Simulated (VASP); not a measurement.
# Ga₃₁N₃₂: screened Coulomb integrals of an active space by constrained RPA

Ga₃₁N₃₂, defect, 63 atoms in the cell. PBE, constrained RPA for the effective Coulomb interaction; PAW potentials Ga_d_GW, N_GW (PBE set).

Target states: the levels about the Fermi energy that stand apart from the rest (chosen by energy alone, so states of the host may be among them); Empty bands asked for: 260; Cutoff of the response function (eV): 80.

## Input

INCAR.step1:
```
SYSTEM = Ga31N32
ALGO = Fast ; EDIFF = 1E-5
EDIFFG = -0.04 ; ENCUT = 420
GGA = PE ; IBRION = 2
ISMEAR = 0 ; ISPIN = 2
ISYM = 0 ; LASPH = .True.
LCHARG = .False. ; LREAL = Auto
LWAVE = .False. ; MAGMOM = 63*0.05
NELM = 80 ; NSW = 25
PREC = Normal ; SIGMA = 0.05
```

INCAR.step2:
```
SYSTEM = Ga31N32
ALGO = Normal ; EDIFF = 1E-7
ENCUT = 420 ; GGA = PE
ISMEAR = -1 ; ISYM = 0
LASPH = .True. ; LCHARG = .False.
LWAVE = .True. ; NELM = 150
PREC = Accurate ; SIGMA = 0.05
```

INCAR.step3, as INCAR.step2 but for:
```
- NELM = 150
+ LOPTICS = .True.
+ NBANDS = 542
+ NELM = 40
+ NELMIN = 12
```

INCAR.step4:
```
SYSTEM = Ga31N32
ALGO = CRPA ; ENCUT = 420
ENCUTGW = 80 ; GGA = PE
ISMEAR = -1 ; ISYM = 0
LASPH = .True. ; LCHARG = .False.
LOCALIZED_BASIS = BLOCH ; LWAVE = .False.
NBANDS = 544 ; NCRPA_BANDS = 278 279 280 281 282 283
NTARGET_STATES = 278 279 280 281 282 283 ; PREC = Accurate
PRECFOCK = Fast ; SIGMA = 0.05
```

KPOINTS:
```
k-points
0
Gamma
  1 1 1
```

POSCAR.step1:
```
Ga31N32
1.0
    9.0140024300      0.0000000000      0.0000000000
    0.0000000000      9.0140024300      0.0000000000
    0.0000000000      0.0000000000      9.0140024300
Ga N
31 32
Direct
    0.7500000000      0.2500000000      0.0000000000
    0.7500000000      0.0000000000      0.2500000000
    0.0000000000      0.0000000000      0.0000000000
    0.2500000000      0.2500000000      0.0000000000
    0.5000000000      0.5000000000      0.0000000000
    0.7500000000      0.7500000000      0.0000000000
    0.2500000000      0.0000000000      0.2500000000
    0.5000000000      0.2500000000      0.2500000000
    0.7500000000      0.5000000000      0.2500000000
    0.5000000000      0.0000000000      0.5000000000
    0.7500000000      0.2500000000      0.5000000000
    0.7500000000      0.0000000000      0.7500000000
    0.0000000000      0.5000000000      0.0000000000
    0.2500000000      0.7500000000      0.0000000000
    0.0000000000      0.2500000000      0.2500000000
    0.2500000000      0.5000000000      0.2500000000
    0.5000000000      0.7500000000      0.2500000000
    0.0000000000      0.0000000000      0.5000000000
    0.2500000000      0.2500000000      0.5000000000
    0.5000000000      0.5000000000      0.5000000000
    0.7500000000      0.7500000000      0.5000000000
    0.2500000000      0.0000000000      0.7500000000
    0.5000000000      0.2500000000      0.7500000000
    0.7500000000      0.5000000000      0.7500000000
    0.0000000000      0.7500000000      0.2500000000
    0.0000000000      0.5000000000      0.5000000000
    0.2500000000      0.7500000000      0.5000000000
    0.0000000000      0.2500000000      0.7500000000
    0.2500000000      0.5000000000      0.7500000000
    0.5000000000      0.7500000000      0.7500000000
    0.0000000000      0.7500000000      0.7500000000
    0.6250000000      0.1250000000      0.1250000000
    0.8750000000      0.3750000000      0.1250000000
    0.8750000000      0.1250000000      0.3750000000
    0.1250000000      0.1250000000      0.1250000000
    0.3750000000      0.3750000000      0.1250000000
    0.6250000000      0.6250000000      0.1250000000
    0.8750000000      0.8750000000      0.1250000000
    0.3750000000      0.1250000000      0.3750000000
    0.6250000000      0.3750000000      0.3750000000
    0.8750000000      0.6250000000      0.3750000000
    0.6250000000      0.1250000000      0.6250000000
    0.8750000000      0.3750000000      0.6250000000
    0.8750000000      0.1250000000      0.8750000000
    0.1250000000      0.6250000000      0.1250000000
    0.3750000000      0.8750000000      0.1250000000
    0.1250000000      0.3750000000      0.3750000000
    0.3750000000      0.6250000000      0.3750000000
    0.6250000000      0.8750000000      0.3750000000
    0.1250000000      0.1250000000      0.6250000000
    0.3750000000      0.3750000000      0.6250000000
    0.6250000000      0.6250000000      0.6250000000
    0.8750000000      0.8750000000      0.6250000000
    0.3750000000      0.1250000000      0.8750000000
    0.6250000000      0.3750000000      0.8750000000
    0.8750000000      0.6250000000      0.8750000000
    0.1250000000      0.8750000000      0.3750000000
    0.1250000000      0.6250000000      0.6250000000
    0.3750000000      0.8750000000      0.6250000000
    0.1250000000      0.3750000000      0.8750000000
    0.3750000000      0.6250000000      0.8750000000
    0.6250000000      0.8750000000      0.8750000000
    0.1250000000      0.8750000000      0.8750000000
```

Commands (each step's output is kept before the next begins):
```
cat potpaw_PBE.64/Ga_d_GW/POTCAR potpaw_PBE.64/N_GW/POTCAR > POTCAR
cp INCAR.step1 INCAR
cp POSCAR.step1 POSCAR
mpirun -np 8 vasp_gam > vasp.out
cp CONTCAR POSCAR
rm WAVECAR CHG
cp INCAR.step2 INCAR
mpirun -np 8 vasp_std > vasp.out
cp INCAR.step3 INCAR
mpirun -np 8 vasp_std > vasp.out
cp INCAR.step4 INCAR
mpirun -np 8 vasp_std > vasp.out
```

## Result

- Screened Coulomb integral, mean over all pairs of target states (eV): 0.62
- Bare Coulomb integral, mean over all pairs (eV): 5.08

Target levels:

| Band | Energy (eV) | Occupation |
|---|---|---|
| 278 | 4.65 | 1.00 |
| 279 | 4.65 | 1.00 |
| 280 | 4.65 | 1.00 |
| 281 | 5.16 | 0.50 |
| 282 | 5.16 | 0.50 |
| 283 | 5.16 | 0.50 |

Screened density-density integrals (eV):

| Band | 278 | 279 | 280 | 281 | 282 | 283 |
|---|---|---|---|---|---|---|
| 278 | 0.58 | 0.52 | 0.52 | 0.56 | 0.55 | 0.57 |
| 279 | 0.52 | 0.59 | 0.50 | 0.59 | 0.54 | 0.55 |
| 280 | 0.52 | 0.50 | 0.59 | 0.53 | 0.59 | 0.56 |
| 281 | 0.56 | 0.59 | 0.53 | 1.03 | 0.63 | 0.75 |
| 282 | 0.55 | 0.54 | 0.59 | 0.63 | 1.07 | 0.71 |
| 283 | 0.57 | 0.55 | 0.56 | 0.75 | 0.71 | 0.95 |

Screened exchange integrals (eV):

| Band | 278 | 279 | 280 | 281 | 282 | 283 |
|---|---|---|---|---|---|---|
| 278 | 0.58 | 0.04 | 0.04 | 0.10 | 0.10 | 0.11 |
| 279 | 0.04 | 0.59 | 0.03 | 0.14 | 0.07 | 0.09 |
| 280 | 0.04 | 0.03 | 0.59 | 0.06 | 0.13 | 0.11 |
| 281 | 0.10 | 0.14 | 0.06 | 1.03 | 0.10 | 0.21 |
| 282 | 0.10 | 0.07 | 0.13 | 0.10 | 1.07 | 0.17 |
| 283 | 0.11 | 0.09 | 0.11 | 0.21 | 0.17 | 0.95 |

Bare density-density integrals (eV):

| Band | 278 | 279 | 280 | 281 | 282 | 283 |
|---|---|---|---|---|---|---|
| 278 | 4.85 | 4.76 | 4.76 | 4.90 | 4.87 | 4.93 |
| 279 | 4.76 | 4.91 | 4.70 | 5.01 | 4.82 | 4.87 |
| 280 | 4.76 | 4.70 | 4.91 | 4.79 | 5.01 | 4.91 |
| 281 | 4.90 | 5.01 | 4.79 | 6.68 | 4.95 | 5.50 |
| 282 | 4.87 | 4.82 | 5.01 | 4.95 | 6.88 | 5.30 |
| 283 | 4.93 | 4.87 | 4.91 | 5.50 | 5.30 | 6.33 |

Limits: bands 278, 279 and 280 have equal energies; bands 281, 282 and 283 have equal energies, and equal levels are mixed arbitrarily, so single integrals with them aren't fixed; at Gamma alone the cell of 63 atoms responds, the targets' own transitions included, like a medium with a dielectric constant of 11.1, and the screened values are too low where the host's own constant is smaller; no larger cell was tried.

VASP 6.6.1 took 499 s on 8 cores (Intel Xeon 6975P-C (Granite Rapids)), a shared host.
